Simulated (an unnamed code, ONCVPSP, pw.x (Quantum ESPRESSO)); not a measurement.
## What a changed setting does to a pw.x run (bcc Rb)

Potential: optimised norm-conserving Vanderbilt (ONCV), ONCVPSP 4.0.1, PBE; core [Ar] 3d10, reference 4s2 4p6 5s1; waves: 4s+5s: rc 2.90 bohr, ncon 3, nbas 8, qcut 4.3 1/bohr, 2 projectors; 4p: rc 2.30 bohr, ncon 4, nbas 7, qcut 7.5 1/bohr, 2 projectors, debl 3.3 Ha; d scattering state at 0.06 Ha: rc 2.40 bohr, ncon 4, nbas 8, qcut 4.6 1/bohr, 2 projectors, debl 2.9 Ha; local part: polynomial inside 1.80 bohr (lpopt 5, dvloc0 3 Ha); core correction: Teter function, fcfact 2.75, rcfact 1.3.

The reference run (k-mesh 8³, cutoffs 50/200 Ry, Fermi–Dirac 0.01 Ry, mixing_beta 0.4, conv_thr 1e-9, no spin) gives -0.00 GPa at 91.801 Å³/atom, where all-electron LAPW gives -0.00 GPa. This run, with its own iteration cap, changes k-mesh points per axis to 1, a wrong or extreme entry chosen on purpose.

```
&control
  calculation='scf', prefix='x', pseudo_dir='./', outdir='./tmp', tstress=.true., disk_io='none'
/
&system
  ibrav=0, nat=1, ntyp=1, ecutwfc=50, ecutrho=200, nbnd=12,
  occupations='smearing', smearing='fd', degauss=0.01
/
&electrons
  conv_thr=1e-09, mixing_beta=0.4, electron_maxstep=70
/
ATOMIC_SPECIES
Rb 1.0 Rb.UPF
CELL_PARAMETERS angstrom
  -2.84181503 2.84181503 2.84181503
  2.84181503 -2.84181503 2.84181503
  2.84181503 2.84181503 -2.84181503
ATOMIC_POSITIONS crystal
Rb 0.0000 0.0000 0.0000
K_POINTS automatic
1 1 1 0 0 0
```

```bash
pw.x < Rb.scf.in > Rb.scf.out
```

Problem. How does the run end?

Solution. It converges in 7 iterations; the free energy moves by -1.16 eV/atom and the pressure by -0.26 GPa. The result is not a property of the crystal.

```
Message from routine setup:
     using ibrav=0 with symmetry is DISCOURAGED, use correct ibrav instead
     lattice parameter (alat)  =       9.3015  a.u.
     unit-cell volume          =     619.5039 (a.u.)^3
     number of electrons       =         9.00
     number of Kohn-Sham states=           12
     kinetic-energy cutoff     =      50.0000  Ry
     charge density cutoff     =     200.0000  Ry
     scf convergence threshold =      1.0E-09
     Exchange-correlation= PBE
     number of k points=     1  Fermi-Dirac smearing, width (Ry)=  0.0100
     iteration #  1     ecut=    50.00 Ry     beta= 0.40
     total energy              =     -51.16656330 Ry
     estimated scf accuracy    <       0.00052614 Ry
     iteration #  2     ecut=    50.00 Ry     beta= 0.40
     total energy              =     -51.16664161 Ry
     estimated scf accuracy    <       0.00015167 Ry
     iteration #  3     ecut=    50.00 Ry     beta= 0.40
     total energy              =     -51.16666302 Ry
     estimated scf accuracy    <       0.00001470 Ry
     iteration #  4     ecut=    50.00 Ry     beta= 0.40
     total energy              =     -51.16666459 Ry
     estimated scf accuracy    <       0.00000020 Ry
     iteration #  5     ecut=    50.00 Ry     beta= 0.40
     total energy              =     -51.16666455 Ry
     estimated scf accuracy    <       0.00000012 Ry
     iteration #  6     ecut=    50.00 Ry     beta= 0.40
     total energy              =     -51.16666456 Ry
     estimated scf accuracy    <       0.00000004 Ry
     iteration #  7     ecut=    50.00 Ry     beta= 0.40
     the Fermi energy is    -0.0530 ev
!    total energy              =     -51.16666457 Ry
     estimated scf accuracy    <          8.9E-11 Ry
     smearing contrib. (-TS)   =      -0.01386294 Ry
     The total energy is F=E-TS. E is the sum of the following terms:
     one-electron contribution =     -28.49941508 Ry
     hartree contribution      =      14.93111550 Ry
     xc contribution           =     -10.13905771 Ry
     ewald contribution        =     -27.44544433 Ry
     convergence has been achieved in   7 iterations
          total   stress  (Ry/bohr**3)                   (kbar)     P=       -2.60
     Message from routine punch:
     Nothing written, as per user request (disk_io='none')
```

The run took about 1.5 s on one core of a shared host (Intel(R) Xeon(R) 6975P-C, 96 threads, 744 GiB, load 23).

Quantum ESPRESSO was version 7.5.
